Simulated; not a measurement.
Level of theory: DFT PBE, scalar-relativistic, plane waves, PAW. Settings: cutoff 420 eV, Γ-centred meshes spaced at most about 0.3 Å⁻¹, and about 0.25 Å⁻¹ or finer for metals (2π included), Gaussian smearing. No spin polarisation.

Temperature and zero-point effects are left out.

Problem. Order these relaxed structures of Sb3Pt by energy, lowest first, with the energy over the lowest of them.
A.

```
Sb Pt
1.0
     4.55506    0.00000    0.00000
     0.00000    4.55506    0.00000
     0.00000    0.00000    4.55506
Sb Pt
3 1
Direct
  0.00000 0.50000 0.50000
  0.50000 0.00000 0.50000
  0.50000 0.50000 0.00000
  0.00000 0.00000 0.00000
```

B.

```
Sb Pt
1.0
     8.06184    0.00000    0.00000
    -4.03092    6.98176    0.00000
     0.00000    0.00000    3.72982
Sb Pt
6 2
Direct
  0.81160 0.62320 0.25000
  0.18840 0.81160 0.75000
  0.37681 0.18840 0.25000
  0.18840 0.37681 0.75000
  0.81160 0.18840 0.25000
  0.62320 0.81160 0.75000
  0.33333 0.66667 0.25000
  0.66667 0.33333 0.75000
```

C.

```
Sb Pt
1.0
     5.04984    0.00000    0.00000
    -2.52492    4.37329    0.00000
     0.00000    0.00000    9.15168
Sb Pt
6 2
Direct
  0.00000 0.00000 0.25000
  0.00000 0.00000 0.75000
  0.33333 0.66667 0.55413
  0.66667 0.33333 0.05413
  0.33333 0.66667 0.94587
  0.66667 0.33333 0.44587
  0.33333 0.66667 0.25000
  0.66667 0.33333 0.75000
```

Solution. B (0 meV/atom), C (240 meV/atom), A (302 meV/atom). Forms: B P6_3/mmc; C P6_3/mmc; A Cu3Au (L1_2) type, Pm-3m. Counting Sb atoms around Pt (those within 1.25 times the shortest such distance or 1.15 times the sum of covalent radii; a plus sign parts nearer from farther groups): B has Pt 6; C has Pt 5+6; A has Pt 12. All come from invented guesses.

These runs have no spin–orbit coupling, which can matter for Pt and Sb. Cells relaxed within their symmetry can be saddle points. Some candidate types were left out of the draw beforehand, so a known form may be missing.
